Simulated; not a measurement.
Crystal: RuSe2.

```
CELL_PARAMETERS angstrom
1.91005 1.10277 5.77481
-1.91005 1.10277 5.77481
0.00000 -2.20554 5.77481
ATOMIC_POSITIONS crystal
Ru 0.00000 0.00000 0.00000
Se 0.25200 0.25200 0.25200
Se 0.74800 0.74800 0.74800
```

The cell was built by a generator and needn't be a form met in nature.

Base run:

| Quantity | Value |
| --- | --- |
| Program | unnamed code |
| Functional | LDA |
| Potentials or basis | built-in PAW |
| Cutoff | 420 eV (not typed: the program's choice for these potentials) |
| k mesh | 6 × 6 × 6 |
| Occupations | gaussian, width 0.05 eV |
| Spin | collinear spin, program default start |
| Hubbard terms | Ru d U = 3 eV |

Its results: band gap on the k mesh none (metal or under the smearing width); pressure -12.2 GPa; net moment 1.92 μB per cell; site moments Ru +1.50; Se +0.07 μB; largest force 1.012 eV/Å.

**Question.** The run is repeated on the same cell with these changes: spin from collinear spin, program default start to collinear spin, random start; moments at the start from [0] to [0.15, 0.0, 0.0]. What comes out?

**Answer.** Band gap on the k mesh none (metal or under the smearing width); pressure -13.7 GPa; net moment 1.15 μB per cell; site moments Ru +1.00; Se -0.01 μB; largest force 1.397 eV/Å.

Caveats: the magnetic or orbital state may not be the lowest; the PAW data sets come from PBE, with cores solved anew for the run's functional, which leaves a small shift of forces and pressure; forces of over 1 eV/Å show positions far from the minimum, so gaps and moduli don't describe the material at rest.

Run times: of two timed runs behind this (LDA+U single point; inputs of 3 atoms), the shorter took 82 s of wall time and the longer 1.8 min, on 2 threads of Arm Neoverse V1. Launch command: `dft run input.yaml --threads 2 --pin off --max-ram 5632MiB --backend cpu --events-out ev --progress --plain --runs-dir out`. The hosts were shared with other jobs. The program was a development build.
